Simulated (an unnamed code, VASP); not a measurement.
## One calculation of Co, two programs

```xyz
1
Lattice="-1.4041 1.4041 1.4041 1.4041 -1.4041 1.4041 1.4041 1.4041 -1.4041" Properties=species:S:1:pos:R:3 pbc="T T T"
Co    0.0000    0.0000    0.0000
```

The cell was built by a generator and needn't be a form met in nature.

Alike in both runs: task relaxation of cell and atoms; functional RPBE; k mesh 16 × 16 × 16; occupations fermi-dirac, width 0.1 eV; no spin polarisation.

|  | VASP | unnamed code |
| --- | --- | --- |
| version | VASP 6.6.1 | unnamed code |
| potentials or method | VASP PAW PBE potentials, release 64 (Co) | plane waves (420 eV) with PAW, scalar-relativistic |
| plane-wave cutoff (eV) | 600 | 420 |
| valence electrons in the cell | 9 | 17 |

VASP gave:

* relaxed volume (Å³/atom): 10.81
* relaxed cell length with the largest relative difference (Å): 2.413
* energy change over the relaxation (meV/atom): -4

**Question.** Which values does the unnamed code return?

**Answer.** Relaxed volume (Å³/atom): 10.84; relaxed cell length with the largest relative difference (Å): 2.415; energy change over the relaxation (meV/atom): -3.

The two sets of potentials don't hold the same shells in valence.

Caveats: the PAW data sets were made with another functional, which shifts forces and pressure a little (VASP); the run has no spin polarisation. Spin polarisation is off, so any magnetic state and its effect on volume and gap are missing.

Time and hardware:

- unnamed code: 4.9 s of wall time on 2 threads of an Arm Neoverse V1, started by `dft run input.yaml --threads 2 --pin off --max-ram 5120MiB --backend cpu --events-out ev --progress --plain --runs-dir out`.

Each run was timed once on a shared host, so it is rough. The unnamed code's time covers its whole relaxation, of 5 steps. The unnamed code was a development build.
